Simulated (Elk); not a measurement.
A metal with nuclear charge 43.32 (Tc–Ru)

Fractional nuclear charges stand for the mean of neighbouring elements (the virtual-crystal approximation); no such atom exists.

Elk 11.2.3 (with local patches), all-electron APW+lo, PBE, scalar-relativistic bands, R·Kmax = 7.5, lmax = 8, energies extrapolated to zero smearing, Fermi–Dirac smearing of 0.054 eV, spheres of 2.28 bohr, meshes bcc 18×18×18, fcc 18×18×18, hcp 17×17×9; all structures at 12.61 Å³/atom, hcp at c/a = 1.62. For eight real non-magnetic metals such differences agreed with a second LAPW code within 2 meV/atom on the same meshes, but the meshes themselves leave up to 10 meV/atom. N(EF) comes from the interpolated density of states. The volume was set, not relaxed.

```
structure  E − E(bcc, no spin) (meV/atom)  N(EF), interpolated DOS (states/eV/atom)
      bcc                             0.0                                      1.31
      fcc                               ?                                      1.09
      hcp                               ?                                      0.79
```

(1) Give the missing entry: row "hcp", column "E − E(bcc, no spin) (meV/atom)".

(2) Fill in "E − E(bcc, no spin) (meV/atom)" for the row "fcc".

Answers

(1) -526.6.

(2) -391.2.

Time and hardware: 3 timed runs behind this took 21 to 44 s of wall time each, on one thread of Arm Neoverse V1. Launch command: `OMP_NUM_THREADS=1 elk`. The hosts were shared with other jobs.
